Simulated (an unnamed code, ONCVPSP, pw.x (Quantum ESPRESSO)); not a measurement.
## pw.x on bcc Si: one setting changed

Potential: optimised norm-conserving Vanderbilt (ONCV), ONCVPSP 4.0.1.1 (patched build), LDA (Perdew-Wang 92); core [Ne], reference 3s2 3p2; waves: 3s: rc 1.85 bohr, ncon 3, nbas 8, qcut 3.3 1/bohr, 1 projector; 3p: rc 1.90 bohr, ncon 4, nbas 8, qcut 4.5 1/bohr, 2 projectors, debl 3.8 Ha; d scattering state at 0.11 Ha: rc 1.50 bohr, ncon 4, nbas 8, qcut 6.4 1/bohr, 2 projectors, debl 0.3 Ha; local part: polynomial inside 1.10 bohr (lpopt 5, dvloc0 0 Ha); core correction: none.

The reference run (k-mesh 15³, cutoffs 125/500 Ry, Fermi–Dirac 0.01 Ry, mixing_beta 0.4, conv_thr 1e-9, no spin) gives -0.86 GPa at 14.087 Å³/atom, where all-electron LAPW gives 0.22 GPa. This run, with its own iteration cap, changes k-mesh shift to 1.

```
&control
  calculation='scf', prefix='x', pseudo_dir='./', outdir='./tmp', tstress=.true., disk_io='none'
/
&system
  ibrav=0, nat=1, ntyp=1, ecutwfc=125, ecutrho=500, nbnd=9,
  occupations='smearing', smearing='fd', degauss=0.01
/
&electrons
  conv_thr=1e-09, mixing_beta=0.4, electron_maxstep=60
/
ATOMIC_SPECIES
Si 1.0 Si.UPF
CELL_PARAMETERS angstrom
  -1.52143303 1.52143303 1.52143303
  1.52143303 -1.52143303 1.52143303
  1.52143303 1.52143303 -1.52143303
ATOMIC_POSITIONS crystal
Si 0.0000 0.0000 0.0000
K_POINTS automatic
15 15 15 1 1 1
```

```bash
pw.x < Si.scf.in > Si.scf.out
```

How does the run end?

It converges in 5 iterations; the free energy moves by +7.9 meV/atom and the pressure by +0.16 GPa.

```
Message from routine setup:
     using ibrav=0 with symmetry is DISCOURAGED, use correct ibrav instead
     lattice parameter (alat)  =       4.9798  a.u.
     unit-cell volume          =      95.0638 (a.u.)^3
     number of electrons       =         4.00
     number of Kohn-Sham states=            9
     kinetic-energy cutoff     =     125.0000  Ry
     charge density cutoff     =     500.0000  Ry
     scf convergence threshold =      1.0E-09
     Exchange-correlation= SLA  PW   NOGX NOGC
     number of k points=   120  Fermi-Dirac smearing, width (Ry)=  0.0100
     iteration #  1     ecut=   125.00 Ry     beta= 0.40
     total energy              =      -7.91657188 Ry
     estimated scf accuracy    <       0.00347431 Ry
     iteration #  2     ecut=   125.00 Ry     beta= 0.40
     total energy              =      -7.91630752 Ry
     estimated scf accuracy    <       0.00104357 Ry
     iteration #  3     ecut=   125.00 Ry     beta= 0.40
     total energy              =      -7.91635260 Ry
     estimated scf accuracy    <       0.00000512 Ry
     iteration #  4     ecut=   125.00 Ry     beta= 0.40
     total energy              =      -7.91635313 Ry
     estimated scf accuracy    <       0.00000011 Ry
     iteration #  5     ecut=   125.00 Ry     beta= 0.40
     the Fermi energy is    10.7332 ev
!    total energy              =      -7.91635314 Ry
     estimated scf accuracy    <          4.5E-10 Ry
     smearing contrib. (-TS)   =      -0.00211254 Ry
     The total energy is F=E-TS. E is the sum of the following terms:
     one-electron contribution =       4.64044354 Ry
     hartree contribution      =       0.02766903 Ry
     xc contribution           =      -2.45611366 Ry
     ewald contribution        =     -10.12623951 Ry
     convergence has been achieved in   5 iterations
          total   stress  (Ry/bohr**3)                   (kbar)     P=       -7.06
     Message from routine punch:
     Nothing written, as per user request (disk_io='none')
```

The run took about 41 s on one core of a shared host (Neoverse-N1, 64 threads, 124 GiB, load 58).

Quantum ESPRESSO was version 7.5.
